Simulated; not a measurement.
# LaHg (Pm-3m): melt, quench and glass, part 2 of 3

What does a liquid and a glass of the formula of LaHg (Pm-3m) look like? Random packing, a short run at 2400 K, a quench and a relaxation.

DFT PBE, scalar-relativistic, plane waves, PAW.

### 7 Positions and forces

Positions (Å) and forces (eV/Å):

```xyz
18
Lattice="8.537 0.000 0.000 0.000 8.537 0.000 0.000 0.000 8.537" Properties=species:S:1:pos:R:3:forces:R:3 pbc="T T T" time_fs=120.0 T=2058 dE=1.4060
Hg    1.687    1.134    7.310    0.756   -0.493    0.437
Hg    4.881    5.515    5.151    1.172   -0.309   -0.176
Hg    3.706    4.148    2.401    0.323   -0.034   -0.256
Hg    0.742    0.920    3.702    0.773   -0.337   -1.110
Hg    7.376    0.417    8.170   -0.464    0.261    0.361
Hg    5.893    0.992    3.086    0.075   -0.118    0.269
Hg    4.506    8.034    7.787    0.469    0.155   -0.142
Hg    1.753    5.254    4.479   -0.517   -0.052   -0.149
Hg    6.942    4.208    2.927   -0.795   -0.722    0.050
La    2.635    4.578    7.679   -0.342    0.223   -0.062
La    7.854    7.353    5.555   -0.411   -0.879    0.296
La    4.071    2.534    5.785    0.348    0.110   -0.258
La    6.342    4.981   -0.510   -0.654    0.019    0.222
La    8.229    2.712    5.814   -0.877    1.161   -0.048
La    2.608    7.071    1.584    0.231    0.205    0.370
La    0.803    2.974    1.247    0.170    0.041    0.730
La    7.967    6.889    2.109   -0.184    0.879   -0.268
La    3.231    8.037    4.897   -0.072   -0.109   -0.265
18
Lattice="8.537 0.000 0.000 0.000 8.537 0.000 0.000 0.000 8.537" Properties=species:S:1:pos:R:3:forces:R:3 pbc="T T T" time_fs=240.0 T=2296 dE=4.1250
Hg    1.836    1.438    7.405    0.559   -0.429    0.178
Hg    4.733    5.402    5.484    0.982    0.907   -1.055
Hg    3.760    4.073    2.616   -0.413    0.159   -0.279
Hg    1.000    0.610    3.462   -0.998    1.442   -1.369
Hg    7.458    0.691    7.853   -0.825   -1.099    0.626
Hg    5.516    1.130    2.939    0.041   -0.320    0.147
Hg    4.464    8.143    7.745    2.411    1.757   -3.175
Hg    1.818    5.202    4.879   -0.447   -0.402   -0.814
Hg    6.692    4.090    3.113   -0.173    0.128   -0.211
La    2.583    4.659    7.827   -0.215    0.176    0.421
La    7.945    7.161    5.170   -1.218   -0.106    1.315
La    4.665    2.623    6.322   -0.431   -1.744   -0.624
La    6.371    5.075   -0.539    0.097    0.118    1.145
La    8.006    2.718    5.887    1.070    0.861   -1.285
La    3.291    7.103    1.205   -2.188   -1.204    4.453
La    0.770    3.158    1.464   -0.006   -0.133    0.587
La    7.914    6.886    1.960   -0.085    0.261   -0.856
La    3.138    7.984    4.746    1.840   -0.372    0.794
18
Lattice="8.537 0.000 0.000 0.000 8.537 0.000 0.000 0.000 8.537" Properties=species:S:1:pos:R:3:forces:R:3 pbc="T T T" time_fs=360.0 T=2323 dE=3.7649
Hg    1.852    1.657    7.455    0.201   -0.182   -0.098
Hg    4.957    5.242    5.209    0.093    0.519   -0.180
Hg    4.030    4.051    2.503   -4.049   -0.522   -1.677
Hg    0.844    0.728    3.386    0.860    0.214    0.430
Hg    7.637    0.490    7.779   -0.524   -0.268   -0.179
Hg    5.487    0.917    3.159    0.391    0.180   -0.070
Hg    4.786    7.886    7.358    0.528    0.427    1.541
Hg    1.918    5.030    4.700   -0.690   -0.214   -0.883
Hg    6.375    4.232    3.154    4.263    0.195   -0.659
La    2.679    4.804    7.617   -0.338    0.107    1.039
La    7.639    7.004    5.098    0.338    0.246    0.667
La    4.615    2.463    6.042   -0.623   -1.222    0.265
La    6.279    5.183   -0.701    0.324   -0.540    1.619
La    7.709    2.627    5.604    1.238    0.237   -0.380
La    3.312    7.043    1.908   -0.225    0.632   -0.895
La    0.323    3.086    1.462    0.104    0.228    0.156
La    7.753    7.378    1.749   -0.062   -1.328   -0.226
La    3.458    7.694    4.874   -1.830    1.292   -0.470
18
Lattice="8.537 0.000 0.000 0.000 8.537 0.000 0.000 0.000 8.537" Properties=species:S:1:pos:R:3:forces:R:3 pbc="T T T" time_fs=480.0 T=2268 dE=2.6908
Hg    1.853    1.643    7.711    0.502   -0.489   -0.215
Hg    4.830    5.330    5.115    0.972   -0.081   -1.087
Hg    3.930    3.903    2.601   -0.326   -0.010   -0.782
Hg    0.803    0.739    3.208    1.378    0.650   -0.493
Hg    7.568    0.392    7.585   -0.113    0.231    0.751
Hg    5.537    0.917    3.219    0.256   -0.161   -0.144
Hg    4.903    7.632    7.265    0.113   -0.079    0.885
Hg    1.968    4.944    4.511   -1.226    0.301   -0.818
Hg    6.938    4.186    3.114   -1.340    0.639    0.251
La    2.806    4.806    7.416   -0.737   -0.223    1.285
La    7.606    7.310    5.078   -0.160   -1.258    0.480
La    4.968    2.124    6.106   -0.733    0.269    0.102
La    6.186    4.747   -0.757    0.701   -0.068    1.115
La    8.153    2.472    5.402    0.420    1.053    0.233
La    3.448    7.403    1.671   -0.240   -0.168   -0.071
La    0.502    3.448    1.333    1.261   -0.107    0.005
La    7.936    7.185    1.797   -0.462   -0.587   -1.225
La    2.974    7.954    5.055   -0.268    0.089   -0.273
18
Lattice="8.537 0.000 0.000 0.000 8.537 0.000 0.000 0.000 8.537" Properties=species:S:1:pos:R:3:forces:R:3 pbc="T T T" time_fs=600.0 T=2826 dE=4.6043
Hg    1.569    1.772    7.440    0.419   -0.817    0.333
Hg    5.205    5.327    4.712   -1.446   -0.703    0.843
Hg    4.052    3.919    2.355   -0.306   -0.233   -0.118
Hg    0.912    0.865    2.905    0.569    0.133    0.407
Hg    7.582    0.415    7.490    0.123    1.107    1.490
Hg    5.055    0.768    3.684    1.349    0.065   -1.534
Hg    5.068    7.495    7.424   -0.119   -0.221    0.465
Hg    1.939    5.084    4.273   -0.670   -0.520   -0.143
Hg    7.005    3.898    3.248   -1.480    0.796   -2.031
La    2.902    4.499    8.051   -0.350    0.658   -1.233
La    7.316    7.122    5.348    1.708   -0.042   -0.522
La    4.458    2.010    6.132   -0.136    1.162    0.886
La    6.092    4.124   -0.544    0.195    0.281    0.763
La    8.149    2.752    5.413    1.001   -0.948    1.131
La    3.960    7.241    1.784   -1.125   -0.688   -0.062
La    0.504    3.725    1.262    1.137   -0.071    0.082
La    7.435    7.150    2.032    0.193   -0.284   -1.078
La    3.040    7.634    5.244   -1.063    0.326    0.320
18
Lattice="8.537 0.000 0.000 0.000 8.537 0.000 0.000 0.000 8.537" Properties=species:S:1:pos:R:3:forces:R:3 pbc="T T T" time_fs=720.0 T=2339 dE=5.0513
Hg    1.621    1.628    7.620    3.749    0.920    0.063
Hg    5.339    5.316    4.607   -0.668   -0.161    1.802
Hg    3.932    3.871    2.697   -0.781   -0.809   -0.847
Hg    1.009    0.694    2.841    0.168    0.006    0.567
Hg    8.049    0.356    7.631   -2.885   -1.230    0.157
Hg    5.056    0.726    3.742    0.732   -0.480   -2.079
Hg    5.085    7.286    7.640    0.399    0.327   -2.206
Hg    1.639    4.960    4.506    0.120    0.186   -0.369
Hg    7.051    3.747    3.066   -1.152    0.540   -0.754
La    3.086    4.663    7.744   -1.134   -0.207    0.005
La    7.468    7.371    5.067    0.010   -0.343    0.385
La    4.815    2.025    6.129   -0.627    1.164    1.612
La    6.066    3.947   -0.233    0.918    0.219   -0.049
La    8.369    2.788    5.515    0.053   -0.672    0.293
La    4.701    6.801    1.781   -1.745   -0.136    1.753
La    0.786    3.444    1.399    1.279    0.625   -0.268
La    7.671    7.031    1.574    0.960   -0.488   -0.290
La    2.693    7.672    5.267    0.605    0.538    0.224
```

### 8 The quench, with velocities drawn anew

Input file input.yaml:

```yaml
crystal:
  lattice:
    - [8.537360372, 0.0, 0.0]
    - [0.0, 8.537360372, 0.0]
    - [0.0, 0.0, 8.537360372]
  atoms:
    - { symbol: Hg, position: [0.1898187176, 0.1906752793, 0.8925570448] }
    - { symbol: Hg, position: [0.6253513082, 0.6226356154, 0.5396130004] }
    - { symbol: Hg, position: [0.4605706845, 0.4533771125, 0.3159460571] }
    - { symbol: Hg, position: [0.1182423577, 0.0812810032, 0.3327293256] }
    - { symbol: Hg, position: [0.9428373418, 0.0416666499, 0.893837099] }
    - { symbol: Hg, position: [0.5921663486, 0.0850950179, 0.4382580557] }
    - { symbol: Hg, position: [0.5956378147, 0.8534453554, 0.8949118649] }
    - { symbol: Hg, position: [0.1919851355, 0.5809768834, 0.5278349045] }
    - { symbol: Hg, position: [0.8259388871, 0.4388976493, 0.359146198] }
    - { symbol: La, position: [0.3615038701, 0.5462247148, 0.9070599198] }
    - { symbol: La, position: [0.8747978063, 0.8633488407, 0.593451437] }
    - { symbol: La, position: [0.5640044226, 0.2371557292, 0.717870208] }
    - { symbol: La, position: [0.7105421042, 0.4623539164, 0.97274668] }
    - { symbol: La, position: [0.9803105106, 0.3266140258, 0.6459702132] }
    - { symbol: La, position: [0.5506793995, 0.7966744856, 0.2086221076] }
    - { symbol: La, position: [0.0920087095, 0.4034100799, 0.1639200815] }
    - { symbol: La, position: [0.8984914874, 0.8235963134, 0.184333101] }
    - { symbol: La, position: [0.3154758833, 0.8985893059, 0.6168824573] }
basis:
  ecutwfc: 420
kpoints:
  mp_grid: { grid: [1, 1, 1] }
hamiltonian:
  xc: pbe
scf:
  occupations: { method: gaussian, width: 0.1 }
  convergence: { dr2_threshold: 1.0e-06 }
output:
  forces: true
  stress: true
  eigenvalues: true
md:
  timestep: 3.0
  n_steps: 240
  ensemble: nvt_langevin
  friction: 0.04
  temperature: 2400
  initial_velocities: maxwell_boltzmann
  seed: 646424
  temperature_schedule: [{ n_steps: 240, end_temperature: 300 }]
```

Run with:

```
$ dft run input.yaml --threads 8 --pin off --max-ram 14336MiB --backend cpu --events-out ev --progress --plain --runs-dir out
```

Output, cut to the lines that bear on the results:

```text
Warning: md: disabling space-group detection — thermal motion breaks the input geometry's symmetry, so no spatial operation reduces the k-mesh or symmetrises the density; time reversal is kept, so that k and −k are solved as one point where they differ and the mesh holds both, and exact [...]
Warning: scf.convergence.dr2_threshold = 1e-6 eV is looser than this run's default, which is 1e-7 eV or tighter. The error in the forces grows as the threshold's square root, so leave the key out unless less accurate forces are enough
Warning: output.stress: scf.convergence.dr2_threshold = 1e-6 eV is looser than the 1.8e-9 eV advised for a printed stress (1e-10 eV for each atom of the cell: 18). What an SCF threshold leaves in a stress goes as its square root, and in the free energy as the threshold itself, and one [...]
Warning: RAYON_NUM_THREADS=8 ignored (pool sized by the plan → 8); use --threads N
[...]
md step    10: t =    30.00 fs  T =  2327.7 K (target 2316.9 K)  F+E_penalty+E_count = -180572.19847035 eV  E_kin = 5.415731 eV  P_inst = 3.0103 GPa  (7 SCF iters)
[...]
md step    20: t =    60.00 fs  T =  2578.5 K (target 2229.4 K)  F+E_penalty+E_count = -180571.72941670 eV  E_kin = 5.999423 eV  P_inst = 3.5483 GPa  (7 SCF iters)
[...]
md step    30: t =    90.00 fs  T =  2320.1 K (target 2141.9 K)  F+E_penalty+E_count = -180571.92768439 eV  E_kin = 5.398117 eV  P_inst = 3.2922 GPa  (6 SCF iters)
[...]
md step    40: t =   120.00 fs  T =  1851.6 K (target 2054.4 K)  F+E_penalty+E_count = -180570.89297060 eV  E_kin = 4.307965 eV  P_inst = 3.7883 GPa  (7 SCF iters)
md step    41: t =   123.00 fs  T =  1811.0 K (target 2045.6 K)  F+E_penalty+E_count = -180570.81710364 eV  E_kin = 4.213661 eV  P_inst = 3.7919 GPa  (6 SCF iters)
md step    42: t =   126.00 fs  T =  1401.7 K (target 2036.9 K)  F+E_penalty+E_count = -180570.76939396 eV  E_kin = 3.261334 eV  P_inst = 3.6243 GPa  (6 SCF iters)
```

### 9 The output, continued: quench, thermostat set-point from 2400 to 300 K

Output, continued, cut to the lines that bear on the results:

```text
md step    43: t =   129.00 fs  T =  1887.8 K (target 2028.1 K)  F+E_penalty+E_count = -180570.72777016 eV  E_kin = 4.392335 eV  P_inst = 3.8214 GPa  (6 SCF iters)
[...]
md step    72: t =   216.00 fs  T =  1725.2 K (target 1774.4 K)  F+E_penalty+E_count = -180572.61124509 eV  E_kin = 4.013898 eV  P_inst = 1.8460 GPa  (6 SCF iters)
[...]
md step   130: t =   390.00 fs  T =  1540.0 K (target 1266.9 K)  F+E_penalty+E_count = -180573.08944849 eV  E_kin = 3.583045 eV  P_inst = 1.1416 GPa  (8 SCF iters)
[...]
md step   158: t =   474.00 fs  T =  1066.4 K (target 1021.9 K)  F+E_penalty+E_count = -180573.20001918 eV  E_kin = 2.481229 eV  P_inst = 0.9305 GPa  (6 SCF iters)
md step   159: t =   477.00 fs  T =  1144.2 K (target 1013.1 K)  F+E_penalty+E_count = -180573.22979734 eV  E_kin = 2.662122 eV  P_inst = 0.9223 GPa  (6 SCF iters)
```

### 10 The log goes on: quench, thermostat set-point from 2400 to 300 K

The log, continued, cut to the lines that bear on the results:

```text
md step   160: t =   480.00 fs  T =  1084.6 K (target 1004.4 K)  F+E_penalty+E_count = -180573.26918754 eV  E_kin = 2.523610 eV  P_inst = 0.8475 GPa  (7 SCF iters)
[...]
md step   180: t =   540.00 fs  T =   862.3 K (target 829.4 K)  F+E_penalty+E_count = -180573.68299673 eV  E_kin = 2.006221 eV  P_inst = 0.2497 GPa  (8 SCF iters)
[...]
  atom   7  Hg    -0.55088784    -0.17379844    -0.44987139
  atom   8  Hg     0.25559782    -0.19056752     0.31450691
[...]
--- Stress (GPa, compression-positive) ---
       -2.533192       1.856804       0.140785
        1.856804       0.122986       1.228556
        0.140785       1.228555       0.496526
  P = ⅓ Tr σ = -0.6379 GPa (-6.379 kbar)
--- Band table (eV) ---
[...]
--- MD trajectory: 240 steps, t = 0.0 → 720.0 fs ---
  final state: T = 412.9 K   F+E_penalty+E_count = -180574.67774235 eV   E_kin = 0.960593 eV
```

Run time: 7.7 min. Hardware: 8 threads of Arm Neoverse V1, shared host; peak memory 0.79 GiB.

### 11 What the atoms did

The trajectory, every 13 steps (energies from step 0); msd is the mean square displacement from the start, the centre of mass held:

| time (fs) | T (K) | potential energy change (meV/atom) | pressure (GPa) | msd La (Å²) | msd Hg (Å²) |
| --- | --- | --- | --- | --- | --- |
| 0.0 | 2267 | 0.0 | 3.2 | 0.000 | 0.000 |
| 39.0 | 2062 | 1.3 | 3.2 | 0.036 | 0.034 |
| 78.0 | 2546 | 0.3 | 3.4 | 0.082 | 0.078 |
| 117.0 | 2208 | 50.7 | 3.9 | 0.116 | 0.118 |
| 156.0 | 2616 | 34.7 | 3.4 | 0.142 | 0.144 |
| 195.0 | 2084 | -16.9 | 2.5 | 0.183 | 0.165 |
| 234.0 | 1858 | -22.0 | 1.9 | 0.256 | 0.168 |
| 273.0 | 2087 | -42.4 | 2.0 | 0.337 | 0.178 |
| 312.0 | 2598 | -78.9 | 2.1 | 0.303 | 0.176 |
| 351.0 | 1680 | -85.1 | 1.3 | 0.334 | 0.185 |
| 390.0 | 1540 | -66.2 | 1.1 | 0.413 | 0.197 |
| 429.0 | 1529 | -67.5 | 1.1 | 0.482 | 0.215 |
| 468.0 | 1229 | -68.5 | 1.1 | 0.533 | 0.246 |
| 507.0 | 813 | -88.6 | 0.5 | 0.552 | 0.242 |
| 546.0 | 731 | -99.2 | 0.2 | 0.531 | 0.262 |
| 585.0 | 831 | -94.6 | 0.3 | 0.498 | 0.278 |
| 624.0 | 751 | -111.4 | 0.0 | 0.468 | 0.287 |
| 663.0 | 688 | -137.0 | -0.3 | 0.464 | 0.278 |
| 702.0 | 314 | -149.0 | -0.5 | 0.452 | 0.277 |
| 720.0 | 413 | -154.5 | -0.5 | 0.446 | 0.275 |

time (fs), T (K) and a bar:
```
      0.0       2267 ########################
     30.0       2328 #########################
     63.0       2720 ##############################
     93.0       2112 ######################
    126.0       1402 #############
    156.0       2616 #############################
    189.0       2052 ######################
    219.0       2104 ######################
    249.0       2015 #####################
    282.0       2541 ############################
    312.0       2598 ############################
    345.0       1253 ###########
    375.0       1105 ##########
    408.0       1114 ##########
    438.0       1443 ##############
    471.0       1102 ##########
    501.0        836 ######
    531.0       1026 #########
    564.0        711 #####
    594.0        868 #######
    627.0        706 #####
    657.0        690 ####
    690.0        342 
    720.0        413 #
```

Pair distribution over the second half of the run:

| r (Å) | g Hg–Hg | g Hg–La | g La–La |
| --- | --- | --- | --- |
| 0.68 | 0.00 | 0.00 | 0.00 |
| 0.84 | 0.00 | 0.00 | 0.00 |
| 1.00 | 0.00 | 0.00 | 0.00 |
| 1.16 | 0.00 | 0.00 | 0.00 |
| 1.32 | 0.00 | 0.00 | 0.00 |
| 1.48 | 0.00 | 0.00 | 0.00 |
| 1.64 | 0.00 | 0.00 | 0.00 |
| 1.80 | 0.00 | 0.00 | 0.00 |
| 1.96 | 0.00 | 0.00 | 0.00 |
| 2.12 | 0.00 | 0.00 | 0.00 |
| 2.28 | 0.00 | 0.00 | 0.00 |
| 2.44 | 0.00 | 0.00 | 0.00 |
| 2.60 | 0.38 | 0.00 | 0.00 |
| 2.76 | 0.75 | 0.20 | 0.04 |
| 2.92 | 1.79 | 1.24 | 0.25 |
| 3.08 | 2.08 | 3.52 | 0.67 |
| 3.24 | 1.45 | 3.58 | 1.76 |
| 3.40 | 0.46 | 2.73 | 1.57 |
| 3.56 | 0.34 | 1.75 | 1.57 |
| 3.72 | 1.16 | 1.28 | 1.48 |
| 3.88 | 1.07 | 1.21 | 1.54 |
| 4.04 | 1.20 | 0.86 | 1.13 |
| 4.20 | 1.19 | 0.58 | 1.03 |

First peaks of g(r) (not always the tallest), and, where a minimum follows, the mean number of second-named atoms round a first-named one up to the next minimum:

| pair | peak (Å) | height | minimum (Å) | neighbours |
| --- | --- | --- | --- | --- |
| Hg–Hg | 3.00 | 2.2 | 3.48 | 1.7 |
| Hg–La | 3.16 | 3.8 | - | - |
| La–La | 3.32 | 1.8 | - | - |

[end of part 2 of 3]
